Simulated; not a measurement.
Si started on an Al site and Si started on an Al site, 4.37 Å apart on the ideal sites in wurtzite AlN, 96 atoms, charge 0

All numbers come from an electronic-structure code (PAW, plane waves, no spin–orbit coupling) at the single k point (¼, ¼, ¼) without its symmetry partners. The atoms were relaxed with PBEsol in a fixed cell; other functionals are single points on those atoms unless said otherwise. The valence top and gap of the host come from its small cell on a dense mesh, with the band extrema sought between the mesh points, lined up by the mean potential, PBEsol gap 4.09 eV, r²SCAN gap 4.82 eV.

Relaxed structure:

```
Al Si N
1.0
     9.34145    0.00000    0.00000
     0.00000   10.78657    0.00000
     0.00000    0.00000    9.96706
Al Si N
46 2 48
Direct
  0.16630 0.08342 0.24835
  0.16639 0.08256 0.74842
  0.99857 0.33132 0.24981
  0.99975 0.33376 0.74794
  0.49916 0.08377 0.74805
  0.33430 0.33464 0.24765
  0.33243 0.33244 0.74877
  0.16606 0.58318 0.24821
  0.16617 0.58378 0.74882
  0.99979 0.83414 0.24825
  0.99945 0.83283 0.74984
  0.83286 0.08446 0.24949
  0.83331 0.08294 0.74810
  0.66705 0.33316 0.24804
  0.66652 0.33299 0.74833
  0.49956 0.58376 0.24719
  0.49987 0.58437 0.74848
  0.33303 0.83227 0.24967
  0.33266 0.83420 0.74847
  0.83382 0.58393 0.24746
  0.83259 0.58365 0.74888
  0.66622 0.83341 0.24973
  0.66659 0.83361 0.74882
  0.99946 0.16713 0.49940
  0.00059 0.16718 0.99729
  0.33295 0.16660 0.49756
  0.33386 0.16648 0.99768
  0.16655 0.41849 0.49941
  0.16600 0.41622 0.99875
  0.99997 0.66702 0.49830
  0.99960 0.66660 0.99909
  0.66782 0.16728 0.49769
  0.66494 0.16594 0.99656
  0.50044 0.41680 0.99811
  0.33226 0.66648 0.49932
  0.33318 0.66633 0.99784
  0.16602 0.91662 0.49905
  0.16671 0.91657 0.99874
  0.83373 0.41766 0.49887
  0.83333 0.41709 0.99836
  0.66706 0.66582 0.49890
  0.66667 0.66686 0.99841
  0.50018 0.91508 0.49826
  0.49941 0.91774 0.99742
  0.83329 0.91638 0.49983
  0.83322 0.91678 0.99875
  0.49986 0.08279 0.24830
  0.49947 0.41709 0.50012
  0.99998 0.16561 0.18781
  0.00000 0.16679 0.69016
  0.34367 0.16274 0.19376
  0.33329 0.16662 0.68679
  0.16652 0.41515 0.19056
  0.16753 0.41683 0.68955
  0.00028 0.66750 0.18993
  0.99934 0.66641 0.68904
  0.65516 0.16176 0.19171
  0.66553 0.16681 0.68745
  0.50077 0.41663 0.18874
  0.49905 0.41690 0.67930
  0.33325 0.66634 0.18888
  0.33364 0.66707 0.68963
  0.16791 0.91719 0.19011
  0.16574 0.91630 0.68948
  0.83264 0.41656 0.18998
  0.83193 0.41657 0.68895
  0.66587 0.66736 0.18978
  0.66555 0.66692 0.68897
  0.49907 0.92633 0.19290
  0.49990 0.91779 0.68813
  0.83188 0.91766 0.19001
  0.83303 0.91636 0.69052
  0.16726 0.08455 0.43892
  0.16805 0.08337 0.93980
  0.00105 0.33392 0.44105
  0.99960 0.33386 0.93862
  0.50056 0.08360 0.42842
  0.49924 0.08343 0.93767
  0.34336 0.33794 0.44228
  0.33423 0.33310 0.93977
  0.16728 0.58373 0.43935
  0.16639 0.58320 0.93946
  0.99961 0.83376 0.43915
  0.00016 0.83344 0.94090
  0.83282 0.08379 0.43996
  0.83240 0.08398 0.93973
  0.65621 0.33860 0.44248
  0.66629 0.33274 0.93929
  0.49950 0.57338 0.44224
  0.50027 0.58276 0.93859
  0.33408 0.83297 0.44004
  0.33391 0.83347 0.94010
  0.83286 0.58333 0.43885
  0.83306 0.58366 0.93945
  0.66613 0.83247 0.44004
  0.66559 0.83400 0.94051
```

Chemical potentials μ are those of reference phases of the elements at zero temperature by the same functional (the usual solids, diamond for C, grey Sn, and the molecules H2, N2, O2, F2, Cl2, Br2 and S8).

| functional | E(defect) − E(host) − Σ nμ + q·E_VBM (eV) | monopole (eV) | alignment (eV) | formation energy at E_F = VBM (eV) | moment (μB) | wall time, shared host |
| --- | --- | --- | --- | --- | --- | --- |
| PBEsol | 6.01 | 0.00 | 0.00 | 6.01 | 0.0 | 6 s on NVIDIA GB200 (relaxation) |
| r²SCAN | 7.64 | 0.00 | 0.00 | 7.64 | 0.0 | 6.1 s on NVIDIA GB200 |

r²SCAN one-electron levels near the gap (the ten most localised at most), from the host's valence top:

| level (eV) | spin | filling | atoms sharing it | element of the atom with most weight |
| --- | --- | --- | --- | --- |
| -0.28 | up | 1.00 | 47.4 | spread |
| -0.28 | down | 1.00 | 47.4 | spread |

All elements are taken at their own reference at once; growth conditions shift these energies, within the limits that competing phases set.

One k point and a cell of this size can leave errors of several tenths of an eV in such numbers.
